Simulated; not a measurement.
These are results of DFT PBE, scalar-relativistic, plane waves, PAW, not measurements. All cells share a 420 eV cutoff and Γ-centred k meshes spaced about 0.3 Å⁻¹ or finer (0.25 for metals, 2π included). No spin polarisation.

These are static total energies at zero pressure.

Compare these two cells of Ga3B2As, each relaxed at this level.

1.

```
CELL_PARAMETERS angstrom
3.06633 0.00000 0.00000
-1.53317 2.65552 0.00000
0.00000 0.00000 10.88944
ATOMIC_POSITIONS crystal
Ga 0.33333 0.66667 0.60555
Ga 0.00000 0.00000 0.14623
Ga 0.00000 0.00000 0.82178
B 0.33333 0.66667 0.98375
B 0.66667 0.33333 0.98816
As 0.33333 0.66667 0.34952
```

2.

```
CELL_PARAMETERS angstrom
2.88380 -3.94198 0.00000
2.88380 3.94198 0.00000
-2.63777 0.00000 4.53168
ATOMIC_POSITIONS crystal
Ga 0.00000 0.50000 0.50000
Ga 0.50000 0.00000 0.50000
Ga 0.50000 0.50000 0.00000
B 0.61876 0.61876 0.45038
B 0.38124 0.38124 0.54961
As 0.00000 0.00000 0.00000
```

Question: Which form is favoured at zero pressure, and by what margin per atom?

Answer: Cell 1 is lower, by 224 meV/atom. Cell 1 has space group P3m1 (No. 156), 14.8 Å³/atom and no gap on its mesh; cell 2 has space group C2/m (No. 12), 17.2 Å³/atom and no gap. Counting As or B atoms around Ga (for each partner element, those within 1.25 times its shortest distance or 1.15 times the sum of covalent radii, where it is the nearest in units of that sum or under 1.3; a plus sign parts groups by distance over the sum of covalent radii; the shortest distance is added where it exceeds 1.18 times the sum of covalent radii; a slash parts the counts of unlike sites), cell 1 has Ga 1/6 from 2.5 Å/9 and cell 2 has Ga 2+2. Cell 1 holds B–B nets (shortest 1.77 Å); cell 2 holds B–B pairs (shortest 1.69 Å). The denser one is the lower, and pressure would at first widen the difference. Even the lower one lies +0.26 eV/atom against the reference forms of the elements (uncorrected), so neither is stable at this level. In cell 1, Ga on its first site has 1 As at 2.79 Å and 9 Ga at 2.95–3.07 Å; B on its first site has 3 B at 1.77 Å and 6 Ga at 2.50 Å; As has 4 Ga at 2.79–2.83 Å and 6 As at 3.07 Å; 3 more sites not described. In cell 2, around Ga on a site of symmetry -1 lie 2 B at 2.08 Å, 4 Ga at 2.88–3.01 Å, 2 B at 3.01 Å and 2 As at 3.01 Å; B is surrounded by 1 B at 1.69 Å, 3 Ga at 2.08–2.10 Å, 1 As at 2.60 Å, 2 Ga at 3.01 Å and 1 As at 3.14 Å; around As lie 2 B at 2.60 Å, 6 Ga at 2.88–3.01 Å and 2 B at 3.14 Å; 1 more site not described. Both come from trial cells of a structure search.

Cell 1 has imaginary phonons (to 119i cm⁻¹), so it is a saddle point at this level. Other cells relaxed within their symmetry can be saddle points.

Wall-clock times, where recorded: PBE cell relaxation (2 runs, 6 atoms), 2.6 to 5.4 min each on one thread; PBE phonon run, 20 min on 3 threads. They ran on Intel Xeon Platinum 8259CL (Skylake/Cascade Lake). Launch command of the longest: `dft run input.yaml --threads 3 --pin off --max-ram 7680MiB --backend cpu --events-out ev --progress --plain --runs-dir out`. Each time covers all that its run computed. The hosts were shared with other jobs. The program was a development build.
